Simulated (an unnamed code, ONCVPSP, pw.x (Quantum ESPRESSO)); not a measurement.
Equation-of-state test of one ONCV potential (Ge)

* Element: Ge
* Generator: ONCVPSP 4.0.1.1 (patched build)
* Type: optimised norm-conserving Vanderbilt (ONCV)
* Functional: PBEsol
* Relativity: scalar-relativistic
* Frozen core: [Ar] 3d10
* Valence charge: 4
* Reference configuration: 4s2 4p2
* Partial waves: 4s: rc 1.70 bohr, ncon 4, nbas 8, qcut 3.2 1/bohr, 2 projectors, debl 2.4 Ha; 4p: rc 2.40 bohr, ncon 4, nbas 8, qcut 3.1 1/bohr, 1 projector; d scattering state at 0.23 Ha: rc 2.50 bohr, ncon 4, nbas 8, qcut 2.5 1/bohr, 2 projectors, debl 2 Ha
* Local potential: polynomial inside 1.40 bohr (lpopt 5, dvloc0 6 Ha)
* Core correction: Teter function, fcfact 2.75, rcfact 1.65

Atomic tests: cutoffs needed: 30 Ha and 57 Ha (the cutoffs (Ha) at which the residual kinetic energy of the hardest occupied pseudo-wave falls to 1 and 0.1 mHa per electron); ghost test: no bound ghost flagged; GHOST(+) flagged for s at 186.7 eV; largest excitation error: -718 meV (all-electron minus pseudo) for 4s1 4p0, out of 4 test configurations.

Crystal test: diamond Ge in pw.x 7.5, no spin, 8³ k-points, Fermi–Dirac smearing 0.01 Ry, cutoffs 135/540 Ry. The lattice is a test structure that the element need not adopt, and mesh and smearing are coarse.

pw.x input:

```
&control
  calculation='scf', prefix='x', pseudo_dir='./', outdir='./tmp', tstress=.true., disk_io='low'
/
&system
  ibrav=0, nat=2, ntyp=1, ecutwfc=135, ecutrho=540, nbnd=11,
  occupations='smearing', smearing='fd', degauss=0.01
/
&electrons
  conv_thr=1e-09, mixing_beta=0.4, electron_maxstep=70
/
ATOMIC_SPECIES
Ge 1.0 Ge.UPF
CELL_PARAMETERS angstrom
  0.00000000 2.83858158 2.83858158
  2.83858158 0.00000000 2.83858158
  2.83858158 2.83858158 0.00000000
ATOMIC_POSITIONS crystal
Ge 0.0000 0.0000 0.0000
Ge 0.2500 0.2500 0.2500
K_POINTS automatic
8 8 8 0 0 0
```

```bash
pw.x < Ge.scf.in > Ge.scf.out
```

How does the run end?

It converges; the pressure is 0.61 GPa against 0.03 GPa from all-electron LAPW. The largest radius (2.50 bohr) exceeds half the bond length (2.32 bohr), so the spheres overlap, which is one possible source of error among others. The log shows:

```
     lattice parameter (alat)  =       7.5860  a.u.
     unit-cell volume          =     308.6958 (a.u.)^3
     number of electrons       =         8.00
     number of Kohn-Sham states=           11
     kinetic-energy cutoff     =     135.0000  Ry
     charge density cutoff     =     540.0000  Ry
     scf convergence threshold =      1.0E-09
     Exchange-correlation= PBESOL
     number of k points=    29  Fermi-Dirac smearing, width (Ry)=  0.0100
     iteration #  1     ecut=   135.00 Ry     beta= 0.40
     total energy              =     -18.86799756 Ry
     estimated scf accuracy    <       0.02936602 Ry
     iteration #  2     ecut=   135.00 Ry     beta= 0.40
     total energy              =     -18.86568822 Ry
     estimated scf accuracy    <       0.00833469 Ry
     iteration #  3     ecut=   135.00 Ry     beta= 0.40
     total energy              =     -18.86608145 Ry
     estimated scf accuracy    <       0.00008816 Ry
     iteration #  4     ecut=   135.00 Ry     beta= 0.40
     total energy              =     -18.86609269 Ry
     estimated scf accuracy    <       0.00000107 Ry
     iteration #  5     ecut=   135.00 Ry     beta= 0.40
     total energy              =     -18.86609287 Ry
     estimated scf accuracy    <       0.00000017 Ry
     iteration #  6     ecut=   135.00 Ry     beta= 0.40
     total energy              =     -18.86609288 Ry
     estimated scf accuracy    <          7.9E-09 Ry
     iteration #  7     ecut=   135.00 Ry     beta= 0.40
     the Fermi energy is     5.6027 ev
!    total energy              =     -18.86609288 Ry
     estimated scf accuracy    <          1.2E-10 Ry
     smearing contrib. (-TS)   =      -0.00084790 Ry
     The total energy is F=E-TS. E is the sum of the following terms:
     one-electron contribution =       4.50627592 Ry
     hartree contribution      =       1.13798094 Ry
     xc contribution           =      -8.44192339 Ry
     ewald contribution        =     -16.06757845 Ry
     convergence has been achieved in   7 iterations
          total   stress  (Ry/bohr**3)                   (kbar)     P=        6.14
```

One of the runs behind this, made with ONCVPSP, took 2.6 s of wall time on one thread of Intel Xeon 6975P-C. Command: `oncvpsp.x < Ge.dat > Ge.out`. The machine was shared, so the time is rough.
